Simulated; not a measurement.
An input:

```yaml
crystal:
  lattice:
    - [0.0, 3.0799760835, 3.0799760835]
    - [3.0799760835, 0.0, 3.0799760835]
    - [3.0799760835, 3.0799760835, 0.0]
  atoms:
    - { symbol: Au, position: [0.125, 0.125, 0.125] }
    - { symbol: Au, position: [0.875, 0.875, 0.875] }
hamiltonian:
  xc: pbe
  pseudopotentials:
    kind: paw
    paw:
      Au: "pseudopotentials/Au.paw"
basis:
  ecutwfc: 420
  fft_grid_basis: typed
kpoints:
  mp_grid: { grid: [15, 15, 15], shift: [0, 0, 0] }
magnetization:
  spin_polarized: false
scf:
  occupations: { method: fermi_dirac, width: 0.1 }
output:
  write_density: true
  write_potential: true
  elf: true
  volumetric_format: npy
```

and its output:

```
Engine: dft, x86_64-unknown-linux-gnu
Pseudopotentials: kind: paw
Pseudopotential: Au, paw, valence charge 19, recommended cutoff 420 eV (normal) 
Functional definition: PBE
  parameter kappa = 0.804
  parameter beta = 0.06672455060314922
  exchange = pbe_x(kappa = kappa, mu = beta*pi^2/3)
  correlation = pbe_c(beta = beta)
Crystal: 2 atoms, lattice volume = 58.435 Å³
Basis set: ecut = 420 eV, 1139 PW (Γ)
Bands: 23, of which v1, the nominal top of the filled ones, is band 19 counted from 1 (18 counted from 0)
Symmetry: 48 space group operations
Space group: Fd-3m (ITA 227), of the structure as read, at distance tolerance 3.9e-5 Å
k-points: 120 of 3375
Non-local potential: Au, projectors of the file, l = 0: 3, l = 1: 2, l = 2: 2, l = 3: 1
PAW form: soft (Blöchl's): semilocal exchange-correlation on the pseudo side does not see the compensation charge
PAW one-centre angular grid: Au, 590 points (default); XC on 64 Gauss nodes
Initial density: superposition of atomic densities (neutral atoms: chi_scale 0, normalization atom), corrected by the library's trained network
Initial wavefunctions: pseudopotential atomic-orbital guess
Functional: x = pbe(κ = 0.804, μ = 0.2195149727645171), c = pbe(β = 0.06672455060314922)
SCF iter   1: F=—  HF=-26297.234164 eV  |F-HF|=—  |Δ(HF+E_count)|=         —  Δρ=3.42e-3  dr2=8.13e-3  ethr=1.77e-3  ⟨swp⟩=5.9  Hψ=10950  notcnv=0
SCF iter   2: F=—  HF=-26297.235173 eV  |F-HF|=—  |Δ(HF+E_count)|=   1.01e-3  Δρ=1.13e-3  dr2=8.99e-4  ethr=2.14e-5  ⟨swp⟩=2.1  Hψ=4985  notcnv=0
SCF iter   3: F=—  HF=-26297.235261 eV  |F-HF|=—  |Δ(HF+E_count)|=   8.82e-5  Δρ=3.19e-4  dr2=2.92e-5  ethr=2.37e-6  ⟨swp⟩=2.0  Hψ=4056  notcnv=0
SCF iter   4: F=—  HF=-26297.235329 eV  |F-HF|=—  |Δ(HF+E_count)|=   6.75e-5  Δρ=6.94e-5  dr2=1.65e-6  ethr=7.68e-8  ⟨swp⟩=2.0  Hψ=5023  notcnv=0
iter 5 did not close the SCF: its close was put off for the readings that it lacked (scf_convergence_deferred on its scf_iter line)
SCF iter   5: F=-26297.235333 eV  HF=-26297.235332 eV  |F-HF|=1.08e-7  |Δ(HF+E_count)|=   3.74e-6  Δρ=1.38e-5  dr2=8.97e-8  ethr=4.35e-9  ⟨swp⟩=2.0  Hψ=5024  notcnv=0
SCF iter   6: F=-26297.235333 eV  HF=-26297.235333 eV  |F-HF|=2.80e-10  |Δ(HF+E_count)|=   1.62e-7  Δρ=1.65e-6  dr2=1.48e-9  ethr=2.36e-10  ⟨swp⟩=1.1  Hψ=7473  notcnv=0
SCF 1 converged in 6 iterations: F = -26297.235333 eV  dr2 = 1.48e-9
SCF converged after 6 iterations
Free energy (F): -26297.235333 eV
Harris-Foulkes:  -26297.235333 eV  (|F-HF|=2.80e-10)
Internal energy: -26297.209257 eV  (E = F + TS)
E sigma→0 (E₀):  -26297.222295 eV
Entropy (-TS):   -0.026076 eV (-13.038 meV/atom)
Fermi energy:    9.316551 eV
--- Per-component energies (eV) ---
  E_band       = -798.421318
  E_kinetic    = 1209.371030
  E_local      = -5598.822860  (includes V_loc(G=0)·N_el)
  E_nonlocal   = 148.911367
  E_hartree    = 2357.165587
  E_xc         = -453.545195
  E_vxc        = -546.796475  (∫ρ·V_xc dr)
  E_paw        = -19414.470764  (= ΣΔE_a)
  E_vpaw       = -725.415292  (= ΣTr[D̂ρ^β])
  E_aug_tail   = 0.002840  (compensation charges beyond the density's cutoff)
  E_ewald      = -4545.821263
  E_smearing   = -0.026076  (= −TS)
  E_closure    = 0.000000  (closes the sum)
  Σ components = -26297.235333   (vs F -26297.235333, Δ=0.00e0)
--- Band table (eV; the first three rows and the last of 120) ---
  k-point 0: bands = ["-95.0379", "-95.0113", "-46.5625", "-46.5625", "-46.5625", "-46.4086", "-46.4086", "-46.4086", "3.4105", "5.2803", "5.2803", "5.2803", "5.2845", "5.2845", "7.0625", "7.0625", "7.0625", "8.0290", "8.0290", "17.7608", "18.7602", "18.7602", "18.7602"]
  k-point 1: bands = ["-95.0377", "-95.0116", "-46.5631", "-46.5631", "-46.5620", "-46.4092", "-46.4080", "-46.4080", "3.4620", "5.1925", "5.1925", "5.2763", "5.3872", "5.3872", "7.0527", "7.0559", "7.0559", "8.0307", "8.0307", "17.0039", "18.3671", "18.4353", "18.4353"]
  k-point 2: bands = ["-95.0370", "-95.0122", "-46.5647", "-46.5647", "-46.5606", "-46.4107", "-46.4064", "-46.4064", "3.6113", "5.1271", "5.1271", "5.2650", "5.4916", "5.4916", "7.0329", "7.0433", "7.0433", "8.0330", "8.0330", "15.5655", "17.8767", "17.8767", "18.0785"]
  k-point 119: bands = ["-95.0255", "-95.0237", "-46.5887", "-46.5867", "-46.4934", "-46.4787", "-46.3844", "-46.3825", "4.8564", "4.8932", "5.2440", "5.2648", "6.1462", "6.3546", "6.4183", "6.5561", "8.2524", "8.2927", "9.3740", "9.6986", "11.9345", "12.5728", "19.9485"]
```

Command:

```sh
dft run input.yaml --threads 1 --pin off --max-ram 3584MiB --backend cpu --events-out ev --progress --plain --runs-dir out
```

On 1 thread of Intel(R) Xeon(R) Platinum 8259CL CPU @ 2.50GHz (Skylake/Cascade Lake) (shared host) this took about 9.8 s of wall time and 9 s of CPU time.
